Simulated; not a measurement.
The elements of this relaxed trial sheet are hidden behind letters. The sheet is periodic along a and b; c holds vacuum.

```
lattice vectors (Å)
   4.3826    0.0000    0.0000
  -2.1913    3.7954    0.0000
   0.0000    0.0000   31.0567
fractional positions
X 0.3333 0.6667 0.2554
X 0.6667 0.3333 0.3242
Z 0.3333 0.6667 0.3526
Z 0.6667 0.3333 0.2270
```

Computed with an electronic-structure code, DFT PBE, scalar-relativistic, plane waves, PAW. Cutoff 420 eV, Γ-centred 12×12×1 mesh (4-atom cell), Gaussian smearing of 0.10 eV, no spin polarisation.

| Item | Value |
| --- | --- |
| Layer group | p-3m1 (No. 72) |
| In-plane cell | a = 4.383 Å, b = 4.383 Å, γ = 120.0° |
| Area per atom | 4.16 Å² |
| Thickness between the outermost nuclei | 3.90 Å |
| Energy over the elements | −0.04 eV/atom |
| Gap on the 12×12×1 mesh of the 4-atom cell | 0 eV (the bands meet within 0.015 eV) |

Energies are uncorrected and count from the elements' standard states at the same level.

Task: X is a p-block element of period 5 and Z is a p-block element of period 4. Which elements are they?

Result: X = In, Z = As, so the formula is InAs. In at height 0.88 Å has 4 As at 2.68–3.02 Å; As at height 3.90 Å has 4 In at 2.68–3.02 Å. Other elements may fit the hints; this set was computed.

The zero gap may come from the functional, which often closes small gaps, or the cell may be a true semimetal. A structure relaxed within its symmetry needn't be a true minimum.

Wall time of the runs with 4 atoms in the input, where recorded: PBE single point, 12 s; PBE cell relaxation (2 runs), 75 s to 3.3 min each. They ran on one thread of Arm Neoverse V1. Launch command: `dft run input.yaml --threads 1 --pin off --max-ram 2048MiB --backend cpu --events-out ev --progress --plain --runs-dir out`. Each time covers all that its run computed. The hosts were shared with other jobs. The program was a development build.
